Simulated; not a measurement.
# Ti5Ge3 at a changed volume: Coordination and 47Ti quadrupole coupling

Cell: an entry of the Crystallography Open Database (COD), relaxed with PBE at fixed cell and then changed (volume scaled by 0.98, ions relaxed).

Space group P6_3/mcm (No. 193); a = 7.4864, c = 5.1879 Å, γ = 120.00°.

```
site  Wyckoff  site symmetry       x       y       z
 Ti1       4d            3.2  0.3333  0.6667  0.0000
 Ti5       6g            m2m  0.2488  0.0000  0.2500
  Ge       6g            m2m  0.6097  0.0000  0.2500
```

One atom of each set is listed.

The numbers come from a DFT calculation (PBE, plane waves and PAW, scalar-relativistic, 420 eV cutoff, Γ-centred 6×6×7 k-points, Fermi–Dirac smearing 0.05 eV).

Q(47Ti) = 302.0 mb.

Q: Order the Ti environments from the weakest to the strongest quadrupole coupling.
A. Ti5: 5 Ge at 2.56–2.80 Å, 10 Ti at 3.14–3.23 Å
B. Ti1: 8 Ti at 2.59–3.14 Å, 6 Ge at 2.65 Å

A: B (12.1 MHz, η = 0.00), A (28.7 MHz, η = 0.09).

An axis of threefold or higher order runs through Ti1, so V_zz lies along it and η is zero.

The run finds no gap above 0.1 eV (a metal, or nearly one), so the gradients can move by 10 % or more with the k-mesh.

The run behind this (16 atoms in its input) took 28 s on 4 threads of Intel Xeon Platinum 8375C (Ice Lake), with a peak memory of 1.5 GiB. The command was `dft run input.yaml --threads 4 --pin off --max-ram 8192MiB --backend cpu --events-out ev --progress --plain --runs-dir out`. The host was shared with other jobs. The program was a development build.
